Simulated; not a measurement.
Computed with DFT PBE, scalar-relativistic, plane waves, PAW. All cells share a 420 eV cutoff and Γ-centred k meshes spaced at most about 0.3 Å⁻¹ (about 0.25 or finer for metals, 2π included). No spin polarisation in the final relaxations.

All energies are static (0 K, no zero-point motion). All come from trial cells, and lower structures may exist.

Problem. Which of these relaxed structures of SrHg is the lowest in energy?
A.

Space group Fm-3m (No. 225). a = 6.709 Å, b = 6.709 Å, c = 6.709 Å, α = 90.00°, β = 90.00°, γ = 90.00°
| atom | site | symmetry | x | y | z |
| --- | --- | --- | --- | --- | --- |
| Sr | 4a | m-3m | 0.0000 | 0.0000 | 0.0000 |
| Hg | 4b | m-3m | 0.5000 | 0.0000 | 0.0000 |

B.

Space group P-6m2 (No. 187). a = 4.378 Å, b = 4.378 Å, c = 4.443 Å, α = 90.00°, β = 90.00°, γ = 120.00°
| atom | site | symmetry | x | y | z |
| --- | --- | --- | --- | --- | --- |
| Sr | 1b | -6m2 | 0.0000 | 0.0000 | 0.5000 |
| Hg | 1e | -6m2 | 0.6667 | 0.3333 | 0.0000 |

Solution. A. It has the rock salt type, space group Fm-3m (No. 225); the next, B, with the tungsten carbide type, space group P-6m2 (No. 187), lies 16 meV/atom higher. Counting all near atoms (those within 1.25 times the shortest distance at each site), the lowest and the next both have Sr 6, Hg 6.

These runs have no spin–orbit coupling, which can matter for Hg. Cells relaxed within their symmetry can be saddle points. The part of the Crystallography Open Database at hand lists SrHg in space group No. 221, which no cell shown has. Some candidate types were left out of the draw beforehand, so a known form may be missing.

Of two of the runs behind this (PBE cell relaxation; inputs of 2 atoms), the shorter needed 66 s of wall time and the longer 3.5 min, on one thread of Intel Xeon at 2.5 GHz (Skylake/Cascade Lake). Launch command: `dft run input.yaml --threads 1 --pin off --max-ram 2560MiB --backend cpu --events-out ev --progress --plain --runs-dir out`. The hosts were shared, so the times are rough. The program was a development build.
